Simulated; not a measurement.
A run of the program:

File input.yaml:

```yaml
crystal:
  lattice:
    - [3.63109312, 0.0, 0.0]
    - [0.0, 3.63109312, 0.0]
    - [0.0, 0.0, 3.63109312]
  atoms:
    - { symbol: Ti, position: [0.0, 0.0, 0.0] }
    - { symbol: Te, position: [0.5, 0.5, 0.5] }
kpoints:
  mp_grid: { grid: [4, 4, 4] }
scf:
  occupations: { method: fermi_dirac, width: 0.04 }
hamiltonian:
  xc: pbe
  pseudopotentials: { kind: all_electron, lapw: { basis_error: 0.002 } }
output:
  forces: true
  stress: true
  eigenvalues: true
```

Potentials or basis: all-electron LAPW, scalar-relativistic.

The run is started by

```console
$ dft run input.yaml --threads 1 --pin off --max-ram 3072MiB --backend cpu --events-out ev --progress --plain --runs-dir out
```

Hardware: 1 thread of Arm Neoverse V1, with other jobs on the host.

Problem. How long does it take, and how much memory?

Solution. It took 3.3 s on 1 thread of Arm Neoverse V1 (shared host), peak memory 0.23 GiB. Counts: scf iterations 9, plane waves 251, k points 10, bands 22.
